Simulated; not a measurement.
Structure relaxation of Bi3Rh

Method: DFT PBE, scalar-relativistic, plane waves, PAW. Cutoff 420 eV, Γ-centred k mesh, Gaussian smearing, no spin polarisation in the final step.

The start puts Bi3Rh on the A15 structure type (Pm-3n, No. 223), with Rh in place of Si, Bi in place of Cr, at a guessed volume.

```
Bi Rh
1.0
     6.09503    0.00000    0.00000
     0.00000    6.09503    0.00000
     0.00000    0.00000    6.09503
Bi Rh
6 2
Direct
  0.00000 0.50000 0.25000
  0.00000 0.50000 0.75000
  0.25000 0.00000 0.50000
  0.75000 0.00000 0.50000
  0.50000 0.75000 0.00000
  0.50000 0.25000 0.00000
  0.00000 0.00000 0.00000
  0.50000 0.50000 0.50000
```

Cell and atoms relax at zero pressure; the relaxation can't lower the symmetry of the start.

Energies over the elements count from the elements' standard structures at the same level, with no empirical corrections.

**Question.** Describe the relaxed structure.

**Answer.** It keeps Pm-3n (No. 223). The result has the A15 structure. Conventional cell: a = 5.966 Å. Around Bi lie 2 Bi at 2.98 Å, 4 Rh at 3.33 Å and 8 Bi at 3.65 Å; Rh is coordinated by 12 Bi at 3.33 Å.

Space group Pm-3n (No. 223). a = 5.966 Å, b = 5.966 Å, c = 5.966 Å, α = 90.00°, β = 90.00°, γ = 90.00°
```csv
atom,site,symmetry,x,y,z
Bi,6c,-4m.2,0.0000,0.5000,0.2500
Rh,2a,m-3.,0.0000,0.0000,0.0000
```

**Question.** What are its volume, energy, density and gap?

**Answer.** The volume per atom is 26.54 Å³ and the density is 11.42 g/cm³. The energy over the elements is 0.33 eV/atom and the gap on the 6×6×6 mesh is 0 eV (a metal).

The final run used a 6×6×6 mesh on its 8-atom cell and 0.10 eV smearing. For metals, differences of a few meV/atom aren't resolved. Spin–orbit coupling is left out. Symmetry constrained the relaxation, so the result can be a saddle point.

Cost: 3 runs of about 2.6 core-minutes in all, on Intel Xeon Platinum 8488C (Sapphire Rapids) (shared hosts).